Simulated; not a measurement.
Theory: DFT PBE, scalar-relativistic, plane waves, PAW. All cells share a 420 eV cutoff and Γ-centred k meshes spaced at most about 0.3 Å⁻¹ (2π included). No spin polarisation in the final relaxations.

All energies are static (0 K, no zero-point motion).

Two forms of ScAl₂N₃ were relaxed alike.

A.

Space group P3m1 (No. 156). a = 3.216 Å, b = 3.216 Å, c = 8.002 Å, α = 90.00°, β = 90.00°, γ = 120.00°
```
atom  site  symmetry       x       y       z
  Sc    1a       3m.  0.0000  0.0000  0.9996
  Al    1b       3m.  0.3333  0.6667  0.6586
  Al    1c       3m.  0.6667  0.3333  0.3443
   N    1b       3m.  0.3333  0.6667  0.8964
   N    1c       3m.  0.6667  0.3333  0.5833
   N    1a       3m.  0.0000  0.0000  0.2679
```

B.

Space group P6_3mc (No. 186). a = 3.254 Å, b = 3.254 Å, c = 15.584 Å, α = 90.00°, β = 90.00°, γ = 120.00°
```
atom  site  symmetry       x       y       z
  Sc    2b       3m.  0.6667  0.3333  0.4977
  Al    2b       3m.  0.6667  0.3333  0.1720
  Al    2b       3m.  0.6667  0.3333  0.8285
   N    2b       3m.  0.6667  0.3333  0.2948
   N    2b       3m.  0.6667  0.3333  0.6365
   N    2b       3m.  0.6667  0.3333  0.9504
```

Question: Which form is favoured at zero pressure, and by what margin per atom?

Answer: B is lower, by 35 meV/atom. A has Sc and Al ordered on zinc blende sites, space group P3m1 (No. 156), 11.9 Å³/atom and a gap of 2.94 eV on its mesh; B has Sc and Al ordered on wurtzite sites, space group P6_3mc (No. 186), 11.9 Å³/atom and a gap of 3.22 eV. Counting N atoms around Al and Sc (those within 1.25 times the shortest such distance or 1.15 times the sum of covalent radii), A and B both have Sc 4, Al 4. Both come from invented guesses. A third cell relaxed alike, in P31m, lies 19 meV/atom below the lower of the two.

Kohn–Sham gaps at this level usually fall short of measured ones. Cells relaxed within their symmetry can be saddle points.

The wurtzite arrangement is favoured over the zinc blende one by 35 meV/atom, but it is not the ground state, since the P31m cell lies lower still. Both forms keep Sc and Al fourfold coordinated, so the preference must come largely from beyond the first shell. In strongly polar nitrides such as AlN, wurtzite stacking brings some more distant cations and anions closer together and gains electrostatic energy, which is probably the main cause here too. Both cells also confine Sc to complete layers that must share an in-plane lattice parameter with the smaller Al; a different cation order that relieves this strain may explain the lower energy of the third cell. With practically equal volumes, moderate pressure should do little to reverse the order of A and B. The gaps fit a filled N 2p valence band below empty states with Sc 3d character. Stability against separation into rock salt ScN and wurtzite AlN does not follow from these energy differences.

Time and hardware: 3 of the runs behind this (PBE cell relaxation; inputs of 6 to 12 atoms) took 1.9 to 2.7 min of wall time each, on one thread of Intel Xeon at 2.5 GHz (Skylake/Cascade Lake). Launch command: `dft run input.yaml --threads 1 --pin off --max-ram 2560MiB --backend cpu --events-out ev --progress --plain --runs-dir out`. The hosts were shared, so the times are rough. The program was a development build.
